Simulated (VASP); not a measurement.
ZrO2 (rutile): a LDA single-point calculation in VASP

INCAR

```
IBRION = -1
SIGMA = 0.01
NSW = 0
LWAVE = .FALSE.
LASPH = .TRUE.
PREC = Accurate
ISMEAR = 0
ISIF = 2
LCHARG = .FALSE.
EDIFF = 1E-7
NBANDS = 33
ENCUT = 520
LREAL = .FALSE.
NELM = 120
GGA = CA
```

KPOINTS

```
KPOINTS created by Atomic Simulation Environment
0
Gamma
6 6 8
0 0 0
```

KPOINTS_OPT

```
special points
6
Reciprocal
0.0000000000 0.0000000000 0.0000000000 1
0.0000000000 0.5000000000 0.0000000000 1
0.5000000000 0.5000000000 0.0000000000 1
0.0000000000 0.0000000000 0.5000000000 1
0.0000000000 0.5000000000 0.5000000000 1
0.5000000000 0.5000000000 0.5000000000 1
```

POSCAR

```
Zr O
 1.0000000000000000
     4.8677747559535103    0.0000000000000000    0.0000000000000000
     0.0000000000000000    4.8677747559535103    0.0000000000000000
     0.0000000000000000    0.0000000000000000    3.2571946823562383
 Zr  O
   2   4
Cartesian
 -0.0000000000000000  0.0000000000000000  0.0000000000000000
  2.4338873779767551  2.4338873779767551  1.6285973411781192
  1.4884055423670250  1.4884055423670250  0.0000000000000000
  0.9454818356097304  3.9222929203437800  1.6285973411781192
  3.9222929203437800  0.9454818356097304  1.6285973411781192
  3.3793692135864855  3.3793692135864855  0.0000000000000000
```

VASP ran with the recommended LDA PAW datasets (48 valence electrons in the cell).

Command

```
mpirun -np 1 vasp_std
```

From OUTCAR

```
k-points           NKPTS =     50   k-points in BZ     NKDIM =     50   number of bands    NBANDS=     33

   NELECT =      48.0000    total number of electrons

   dimension x,y,z NGX =    36 NGY =   36 NGZ =   24
   dimension x,y,z NGXF=    72 NGYF=   72 NGZF=   48

  energy-cutoff  :      520.00
  volume of cell :       77.18
      direct lattice vectors                 reciprocal lattice vectors
     4.867774756  0.000000000  0.000000000     0.205432677  0.000000000  0.000000000
     0.000000000  4.867774756  0.000000000     0.000000000  0.205432677  0.000000000
     0.000000000  0.000000000  3.257194682     0.000000000  0.000000000  0.307012659

 k-points in reciprocal lattice and weights: KPOINTS created by Atomic Simulation Env
   0.00000000  0.00000000  0.00000000       0.003
   0.16666667  0.00000000  0.00000000       0.014
   0.33333333  0.00000000  0.00000000       0.014
   0.50000000  0.00000000  0.00000000       0.007
   0.16666667  0.16666667  0.00000000       0.014
   0.33333333  0.16666667  0.00000000       0.028
   0.50000000  0.16666667  0.00000000       0.014
   0.33333333  0.33333333  0.00000000       0.014
   ...

 E-fermi :   4.5708

 k-point     1 :       0.0000    0.0000    0.0000
  band No.  band energies     occupation
      1     -42.7793      2.00000
      2     -42.7450      2.00000
      3     -21.3706      2.00000
      4     -21.3706      2.00000
      5     -20.9317      2.00000
      6     -20.9317      2.00000
      7     -20.8182      2.00000
      8     -20.7355      2.00000
      9     -12.3545      2.00000
     10     -11.8713      2.00000
     11     -10.5107      2.00000
     12     -10.5107      2.00000
     13      -0.4400      2.00000
     14      -0.4155      2.00000
     15       0.2438      2.00000
     16       0.9811      2.00000
     17       0.9811      2.00000
     18       2.8336      2.00000
     19       2.8336      2.00000
     20       3.0275      2.00000
     21       3.7603      2.00000
     22       3.9759      2.00000
     23       3.9759      2.00000
     24       4.5178      2.00000
     25       8.0113      0.00000
     26       8.1701      0.00000
     27       8.8328      0.00000
     28       9.1189      0.00000
     29       9.1189      0.00000
     30      10.8336      0.00000
     31      11.4128      0.00000
     32      11.7357      0.00000
     33      14.3463      0.00000

 k-point     2 :       0.1667    0.0000    0.0000
  band No.  band energies     occupation
      1     -42.7769      2.00000
      2     -42.7472      2.00000
      3     -21.3470      2.00000
      4     -21.3441      2.00000
      5     -20.9650      2.00000
      6     -20.9616      2.00000
      7     -20.8126      2.00000
      8     -20.7410      2.00000
      9     -12.2488      2.00000
     10     -11.8054      2.00000
     11     -10.6256      2.00000
     12     -10.5994      2.00000
     13      -0.2614      2.00000
     14      -0.2257      2.00000
     15       0.4087      2.00000
     16       0.9998      2.00000
     17       1.0072      2.00000
     18       2.6170      2.00000
     19       2.7398      2.00000
     20       3.0036      2.00000
     21       3.6007      2.00000
     22       3.6366      2.00000
     23       3.7938      2.00000
     24       4.4227      2.00000
     25       8.1536      0.00000
     26       8.3398      0.00000
     27       9.0024      0.00000
     28       9.2525      0.00000
     29       9.2702      0.00000
     30      11.1569      0.00000
     31      11.2058      0.00000
     32      11.9477      0.00000
     33      14.2032      0.00000

 k-point     3 :       0.3333    0.0000    0.0000
  band No.  band energies     occupation
      1     -42.7706      2.00000
      2     -42.7535      2.00000
      3     -21.2808      2.00000
      4     -21.2724      2.00000
      5     -21.0498      2.00000
      6     -21.0405      2.00000
      7     -20.7975      2.00000
      8     -20.7561      2.00000
      9     -11.9676      2.00000
     10     -11.6488      2.00000
     11     -10.9025      2.00000
     12     -10.8231      2.00000
     13       0.1968      2.00000
     14       0.2363      2.00000
     15       0.9055      2.00000
     16       1.0435      2.00000
     17       1.0577      2.00000
     18       2.1319      2.00000
     19       2.3043      2.00000
     20       2.7213      2.00000
     21       2.9924      2.00000
     22       3.3586      2.00000
     23       3.6762      2.00000
     24       4.1666      2.00000
     25       8.4260      0.00000
     26       8.5897      0.00000
     27       9.4662      0.00000
     28       9.5436      0.00000
     29       9.5758      0.00000
     30      10.6916      0.00000
     31      11.9357      0.00000
     32      12.5559      0.00000
     33      13.9586      0.00000

 k-point     4 :       0.5000    0.0000    0.0000
  band No.  band energies     occupation
      1     -42.7620      2.00000
      2     -42.7620      2.00000
      3     -21.2080      2.00000
      4     -21.2080      2.00000
      5     -21.1202      2.00000
      6     -21.1202      2.00000
      7     -20.7767      2.00000
      8     -20.7767      2.00000
      9     -11.6514      2.00000
     10     -11.6514      2.00000
     11     -11.0348      2.00000
     12     -11.0348      2.00000
     13       0.5531      2.00000
     14       0.5531      2.00000
     15       1.0753      2.00000
     16       1.0753      2.00000
     17       1.7082      2.00000
     18       1.7082      2.00000
     19       1.8757      2.00000
     20       1.8757      2.00000
     21       3.1044      2.00000
     22       3.1044      2.00000
     23       3.8625      2.00000
     24       3.8625      2.00000
     25       8.6206      0.00000
     26       8.6206      0.00000
     27       9.7184      0.00000
     28       9.7184      0.00000
     29      10.0709      0.00000
     30      10.0709      0.00000
     31      12.8079      0.00000
     32      12.8079      0.00000
     33      13.7645      0.00000

 k-point     5 :       0.1667    0.1667    0.0000
  band No.  band energies     occupation
      1     -42.7749      2.00000
      2     -42.7492      2.00000
      3     -21.3789      2.00000
      4     -21.2696      2.00000
      5     -21.0504      2.00000
      6     -20.9272      2.00000
      7     -20.8078      2.00000
      8     -20.7457      2.00000
      9     -12.2016      2.00000
     10     -11.7146      2.00000
     11     -10.8509      2.00000
     12     -10.5264      2.00000
     13      -0.4234      2.00000
     14       0.2303      2.00000
     15       0.5636      2.00000
     16       0.9613      2.00000
     17       1.0619      2.00000
     18       2.2467      2.00000
     19       2.8107      2.00000
     20       2.9884      2.00000
     21       3.2742      2.00000
     22       3.5855      2.00000
     23       3.8270      2.00000
     24       4.3312      2.00000
     25       8.1055      0.00000
     26       8.5326      0.00000
     27       9.1307      0.00000
     28       9.1516      0.00000
     29       9.5544      0.00000
     30      11.0582      0.00000
     31      11.1465      0.00000
     32      12.4447      0.00000
     33      13.9142      0.00000

 k-point     6 :       0.3333    0.1667    0.0000
  band No.  band energies     occupation
      1     -42.7694      2.00000
      2     -42.7546      2.00000
      3     -21.3593      2.00000
      4     -21.2091      2.00000
      5     -21.1191      2.00000
      6     -20.9550      2.00000
      7     -20.7946      2.00000
      8     -20.7588      2.00000
      9     -12.0422      2.00000
     10     -11.5993      2.00000
     11     -11.0438      2.00000
     12     -10.6368      2.00000
     13      -0.2392      2.00000
     14       0.5823      2.00000
     15       0.9725      2.00000
     16       1.0319      2.00000
     17       1.0755      2.00000
     18       1.8719      2.00000
     19       2.4570      2.00000
     20       3.0256      2.00000
     21       3.0278      2.00000
     22       3.4194      2.00000
     23       3.5693      2.00000
     24       4.0654      2.00000
     25       8.2623      0.00000
     26       8.6479      0.00000
     27       9.2797      0.00000
     28       9.5593      0.00000
     29       9.7204      0.00000
     30      10.6448      0.00000
     31      11.6771      0.00000
     32      13.1848      0.00000
     33      13.8221      0.00000

 ...

  Total       -2.8601134     -2.8601134     -3.6820731      0.0000000      0.0000000      0.0000000
  in kB      -59.3730249    -59.3730249    -76.4360655      0.0000000      0.0000000      0.0000000
  external PRESSURE =     -65.0607051 kB  Pullay stress =       0.0000000 kB

 POSITION                                       TOTAL-FORCE (eV/Angst)
 -----------------------------------------------------------------------------------
      0.00000      0.00000      0.00000         0.000000     -0.000000     -0.000000
      2.43389      2.43389      1.62860         0.000000     -0.000000     -0.000000
      1.48841      1.48841      0.00000         0.043607      0.043607      0.000000
      0.94548      3.92229      1.62860        -0.043607      0.043607      0.000000
      3.92229      0.94548      1.62860         0.043607     -0.043607     -0.000000
      3.37937      3.37937      0.00000        -0.043607     -0.043607     -0.000000
 -----------------------------------------------------------------------------------
    total drift:                                0.000000     -0.000000      0.000000

  FREE ENERGIE OF THE ION-ELECTRON SYSTEM (eV)
  ---------------------------------------------------
  free  energy   TOTEN  =       -62.2939506021 eV

  energy  without entropy=      -62.2939506021  energy(sigma->0) =      -62.29395060
```

```
gap between bands v and c : 3.48 eV
least direct gap          : 3.49 eV
pressure                  : -6.5 GPa
largest force             : 0.06 eV/Å
```

Band v is the last that the valence electrons fill when counted band by band, and c is the next.

The run took about 79 s on one core of a shared host (Intel Xeon Platinum 8488C) and held 0.28 GiB at most.
